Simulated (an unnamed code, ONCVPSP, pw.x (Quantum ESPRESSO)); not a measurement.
# Equation-of-state test of one ONCV potential (Zr (Z = 40))

ONCVPSP 4.0.1 input, shortened (lines: element, Z, core and valence counts, functional; n l f; lmax; l rc ep ncon nbas qcut; lloc lpopt rc5 dvloc0; l nproj debl; icmod fcfact rcfact), PBE, scalar-relativistic:

```
  Zr 40.00    6    4        4      upf
    1    0    2.00
    2    0    2.00
    2    1    6.00
    3    0    2.00
    3    1    6.00
    3    2   10.00
    4    0    2.00
    4    1    6.00
    4    2    2.00
    5    0    2.00
    2
    0    1.80    0.00    4    8    8.60
    1    1.60    0.00    5    9   10.90
    2    2.15    0.00    3    8    6.70
    4    5    1.55    6.00
    0    2    2.00
    1    1    0.80
    2    2    2.90
    3    4.00    1.30
```

Atomic tests: cutoffs needed: 34 Ha and 41 Ha (the cutoffs (Ha) at which the residual kinetic energy of the hardest occupied pseudo-wave falls to 1 and 0.1 mHa per electron); ghost test: no bound ghost flagged; GHOST(+) flags only above 600 eV; largest excitation error: -8.0 meV (all-electron minus pseudo) for 4s2 4p6 4d1 5s2 5p1, out of 4 test configurations.

Crystal test: fcc Zr in pw.x 7.5, no spin, 13³ k-points, Fermi–Dirac smearing 0.01 Ry, cutoffs 100/400 Ry. The lattice is a test structure that the element need not adopt, and mesh and smearing are coarse.

pw.x input:

```
&control
  calculation='scf', prefix='x', pseudo_dir='./', outdir='./tmp', tstress=.true., disk_io='none'
/
&system
  ibrav=0, nat=1, ntyp=1, ecutwfc=100, ecutrho=400, nbnd=14,
  occupations='smearing', smearing='fd', degauss=0.01
/
&electrons
  conv_thr=1e-09, mixing_beta=0.4, electron_maxstep=70
/
ATOMIC_SPECIES
Zr 1.0 Zr.UPF
CELL_PARAMETERS angstrom
  0.00000000 2.26464521 2.26464521
  2.26464521 0.00000000 2.26464521
  2.26464521 2.26464521 0.00000000
ATOMIC_POSITIONS crystal
Zr 0.0000 0.0000 0.0000
K_POINTS automatic
13 13 13 0 0 0
```

```bash
pw.x < Zr.scf.in > Zr.scf.out
```

How does the run end?

It converges; the pressure is 0.57 GPa against 0.31 GPa from all-electron LAPW.  The log shows:

```
     using ibrav=0 with symmetry is DISCOURAGED, use correct ibrav instead
     lattice parameter (alat)  =       6.0522  a.u.
     unit-cell volume          =     156.7571 (a.u.)^3
     number of electrons       =        12.00
     number of Kohn-Sham states=           14
     kinetic-energy cutoff     =     100.0000  Ry
     charge density cutoff     =     400.0000  Ry
     scf convergence threshold =      1.0E-09
     Exchange-correlation= PBE
     number of k points=    84  Fermi-Dirac smearing, width (Ry)=  0.0100
     iteration #  1     ecut=   100.00 Ry     beta= 0.40
     total energy              =     -98.75973599 Ry
     estimated scf accuracy    <       0.01454728 Ry
     iteration #  2     ecut=   100.00 Ry     beta= 0.40
     total energy              =     -98.76010555 Ry
     estimated scf accuracy    <       0.00208916 Ry
     iteration #  3     ecut=   100.00 Ry     beta= 0.40
     total energy              =     -98.76042890 Ry
     estimated scf accuracy    <       0.00012940 Ry
     iteration #  4     ecut=   100.00 Ry     beta= 0.40
     total energy              =     -98.76043904 Ry
     estimated scf accuracy    <       0.00000185 Ry
     iteration #  5     ecut=   100.00 Ry     beta= 0.40
     total energy              =     -98.76043992 Ry
     estimated scf accuracy    <       0.00000002 Ry
     iteration #  6     ecut=   100.00 Ry     beta= 0.40
     the Fermi energy is    14.0758 ev
!    total energy              =     -98.76043993 Ry
     estimated scf accuracy    <          2.0E-10 Ry
     smearing contrib. (-TS)   =      -0.00678462 Ry
     The total energy is F=E-TS. E is the sum of the following terms:
     one-electron contribution =     -17.89095799 Ry
     hartree contribution      =      13.60050962 Ry
     xc contribution           =     -17.32674203 Ry
     ewald contribution        =     -77.13646491 Ry
     convergence has been achieved in   6 iterations
          total   stress  (Ry/bohr**3)                   (kbar)     P=        5.70
     Message from routine punch:
     Nothing written, as per user request (disk_io='none')
```

One of the runs behind this, made with ONCVPSP, took 6.4 s (wall time) on one thread of Intel Xeon at 2.6 GHz. The command was `oncvpsp.x < Zr.dat > Zr.out`. The machine was shared with other jobs, which can slow a run.
